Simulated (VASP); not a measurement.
CsCl (strained zincblende): one r²SCAN single-point calculation in two programs

```cif
data_structure
_symmetry_space_group_name_H-M 'P 1'
_symmetry_Int_Tables_number 1
_cell_length_a 5.5234
_cell_length_b 5.6069
_cell_length_c 5.6069
_cell_angle_alpha 59.018
_cell_angle_beta 60.491
_cell_angle_gamma 60.491
_cell_volume 122.73
loop_
_atom_site_label
_atom_site_type_symbol
_atom_site_fract_x
_atom_site_fract_y
_atom_site_fract_z
_atom_site_occupancy
Cs1 Cs 0.00000 0.00000 0.00000 1
Cl1 Cl 0.25000 0.25000 0.25000 1
```

Each program uses its own PAW datasets. VASP's cell holds 16 valence electrons and the unnamed code's 16. The unnamed code's stress includes a Pulay correction; VASP's doesn't.

Cutoffs: 520 eV in VASP, 500 eV in the unnamed code. k meshes: 6×6×6 and 6×6×6.

```tsv
	VASP	unnamed code
gap between bands v and c	4.89 eV	4.90 eV
least direct gap	5.10 eV	5.10 eV
pressure	-0.3 GPa	-0.3 GPa
```

Band v is the last that the valence electrons fill when counted band by band, and c is the next. Levels in eV from the top of v, the unnamed code:

| point | v−1 | v | c | c+1 |
| --- | --- | --- | --- | --- |
| Γ | -0.20 | -0.20 | 4.90 | 8.25 |
| X | -0.01 | 0.00 | 6.53 | 6.76 |
| K | -0.05 | -0.03 | 6.50 | 6.95 |
| L | -0.12 | -0.12 | 6.61 | 7.30 |
| W | -0.08 | -0.01 | 6.54 | 6.82 |

VASP:

```tsv
point	v−1	v	c	c+1
Γ	-0.20	-0.20	4.89	8.25
X	-0.01	0.00	6.52	6.76
K	-0.05	-0.03	6.49	6.95
L	-0.12	-0.12	6.61	7.30
W	-0.09	-0.01	6.53	6.82
```

Time and hardware: the r2SCAN single point behind this (2 atoms in its input) took 3.5 min on one MPI rank of Intel Xeon Platinum 8488C. The command was `mpirun -np 1 vasp_std`. The host was shared, so the time is rough.
